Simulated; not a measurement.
## A decomposition energy, worked out: Sn3Pb2S5

The calculation used DFT PBE, scalar-relativistic, plane waves, PAW. All cells share a 420 eV cutoff and Γ-centred k meshes spaced at most about 0.3 Å⁻¹ (2π included). No spin polarisation.

Formation energies are uncorrected and refer to the elements' standard structures at the same level. The references include grey tin.

Temperature and zero-point effects are left out. No dispersion correction is applied, so the spacing and binding between layers, chains or molecules are poorly described (SnS Pnma). Spin–orbit coupling, which can matter for Pb, is left out. The reference form of S is held partly by dispersion forces, which this level lacks.

A trial structure of Sn3Pb2S5 (reached from: Sn and Pb ordered on rock salt sites; relaxed: space group Cm (No. 8), a = 7.311 Å, b = 4.178 Å, c = 17.221 Å, β = 97.8°) has a formation energy of -0.464 eV/atom. At its composition the lowest mixture among the elements and 9 reference phases computed alike (others may be missing) consists of these:

```csv
phase,source,ΔE_f (eV/atom)
PbS (Fm-3m),COD,-0.550
SnS (Pnma),COD,-0.457
```

Problem. Write the balanced decomposition and find its energy per atom, per formula unit and per mole of formula units.

Solution. Balancing Sn, Pb and S gives Sn3Pb2S5 → 2 PbS + 3 SnS. The left side holds 10 atoms, and the products take 4/10 (PbS) and 6/10 (SnS) of them. The mixture therefore lies at 4/10 × (-0.550) + 6/10 × (-0.457) = -0.494 eV/atom. The reaction energy is -0.494 − (-0.464) = -0.030 eV/atom. Times 10 atoms that is -0.300 eV per Sn3Pb2S5, and times 96.485 it is -29 kJ per mole of Sn3Pb2S5. Decomposition is downhill, so the trial structure is unstable against this mixture.
